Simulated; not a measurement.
Run, PaCl₄

The input, for the program (plane waves, PAW):

```yaml
crystal:
  lattice:
    - [-4.17086, 4.17086, 3.761053]
    - [4.17086, -4.17086, 3.761053]
    - [4.17086, 4.17086, -3.761053]
  atoms:
    - { symbol: Cl, position: [0.361, 0.804, 0.557] }
    - { symbol: Cl, position: [0.804, 0.747, 0.443] }
    - { symbol: Cl, position: [0.747, 0.804, 0.943] }
    - { symbol: Cl, position: [0.804, 0.361, 0.057] }
    - { symbol: Cl, position: [0.639, 0.196, 0.443] }
    - { symbol: Cl, position: [0.196, 0.639, 0.943] }
    - { symbol: Cl, position: [0.253, 0.196, 0.057] }
    - { symbol: Cl, position: [0.196, 0.253, 0.557] }
    - { symbol: Pa, position: [0.125, 0.875, 0.25] }
    - { symbol: Pa, position: [0.875, 0.125, 0.75] }
  symmetry: { tolerance: 0.0003 }
kpoints:
  mp_grid: { grid: [5, 5, 5], shift: [0, 0, 0] }
  band_path:
    path:
      - [0.0, 0.0, 0.0]
      - [0.0, 0.0, 0.5]
      - [-0.5, 0.5, 0.5]
      - [0.0, 0.0, 0.0]
      - [0.4532861, 0.4532861, -0.4532861]
    npoints: 13
magnetization:
  spin_polarized: false
scf:
  occupations: { method: gaussian, width: 0.0131 }
  lower_state_search: "off"
  max_iter: 200
hamiltonian:
  pseudopotentials: { kind: paw }
  xc: pbe
basis:
  ecutwfc: 420
  fft_grid_basis: typed
output:
  forces: true
  stress: true
  eigenvalues: true
  bader: true
  populations: true
  elf: true
  write_potential: true
  volumetric_format: npy
  dos:
    e_range: [-12, 8]
    de: 0.05
    projected: { site_lists: { Cl: [Cl], Pa: [Pa] } }
checkpoint:
  read: saved_state
```

The run starts from an earlier solution of this cell. 

Excerpt of what it printed:

```
band count auto-derived: 59 (N_el = 82.0; filled up to band 41; 51 by the electrons, moments and atoms)
Pseudopotentials: kind: paw
Pseudopotential: Cl, paw, valence charge 7, recommended cutoff 420 eV (normal), Cl.paw
Pseudopotential: Pa, paw, valence charge 13, recommended cutoff 420 eV (normal), Pa.paw
Functional definition: PBE
  exchange = pbe_x(kappa = kappa, mu = beta*pi^2/3)
  correlation = pbe_c(beta = beta)
Crystal: 10 atoms, lattice volume = 261.710 Å³
Basis set: ecut = 420 eV, 5105 PW (Γ), exchange–correlation on 96×96×96 points (8 copies of the dense FFT grid, shifted against one another)
Bands: 59, of which v1, the nominal top of the filled ones, is band 41 counted from 1 (40 counted from 0)
Symmetry: 16 space group operations
Space group: I41/amd (ITA 141), of the structure as read, at distance tolerance 1.9e-3 Å
k-points: 18 of 125
Initial density: read from a saved state, or passed on in memory by an earlier SCF of this step, an earlier step, the calling program or the single point that the run made first
Functional: x = pbe(κ = 0.804, μ = 0.2195), c = pbe(β = 0.0667)
Free energy (F): -35949.6843 eV
Harris-Foulkes:  -35949.6843 eV  (|F-HF|=4.97e-8)
Internal energy: -35949.6791 eV  (E = F + TS)
E sigma→0 (E₀):  -35949.6817 eV
Entropy (-TS):   -0.0052 eV (-0.520 meV/atom)
Fermi energy:    7.4534 eV
--- Forces (eV/Å), atoms counted from 1 ---
  atom   1  Cl     0.0000     0.5275    -0.3469
  atom   2  Cl    -0.5275     0.0000    -0.3469
  atom   3  Cl     0.0000    -0.5275    -0.3469
  atom   4  Cl     0.5275     0.0000    -0.3469
  atom   5  Cl     0.0000    -0.5275     0.3469
  atom   6  Cl    -0.5275     0.0000     0.3469
  atom   7  Cl     0.0000     0.5275     0.3469
  atom   8  Cl     0.5275     0.0000     0.3469
  atom   9  Pa     0.0000     0.0000     0.0000
  atom  10  Pa     0.0000     0.0000     0.0000
--- Stress (GPa, compression-positive) ---
        3.3408       0.0000       0.0000
        0.0000       3.3408       0.0000
        0.0000       0.0000       3.1252
  P = ⅓ Tr σ = 3.2689 GPa (32.689 kbar)
--- Löwdin populations: 10 sites ---
  site symbol       q [e]
     0     Cl      7.0841
     1     Cl      7.0841
     2     Cl      7.0841
     3     Cl      7.0841
     4     Cl      7.0841
     5     Cl      7.0841
     6     Cl      7.0841
     7     Cl      7.0841
     8     Pa     12.5148
     9     Pa     12.5148
  spilling = 0.0036 (of n_electrons = 82.0000)
--- Bader charges: 10 sites ---
  site symbol  charge [e]  shift [e]
     0     Cl     -0.5995     0.0000
     1     Cl     -0.5995     0.0000
     2     Cl     -0.5995     0.0000
     3     Cl     -0.5995     0.0000
     4     Cl     -0.5995     0.0000
     5     Cl     -0.5995     0.0000
     6     Cl     -0.5995     0.0000
     7     Cl     -0.5995     0.0000
     8     Pa      2.3978     0.0000
     9     Pa      2.3978     0.0000
```

Total energies depend on the potentials used, so only differences within one code and one set of settings carry meaning.

Origin: a known structure type with other elements, at an estimated volume, so it need not be a known compound. Caveats: many states at the Fermi level without spin polarisation, so a magnetic state may lie lower.

Run time: the run behind this (10 atoms in its input) took 98 s (wall time) on one thread (processor not recorded). The program was a development build.
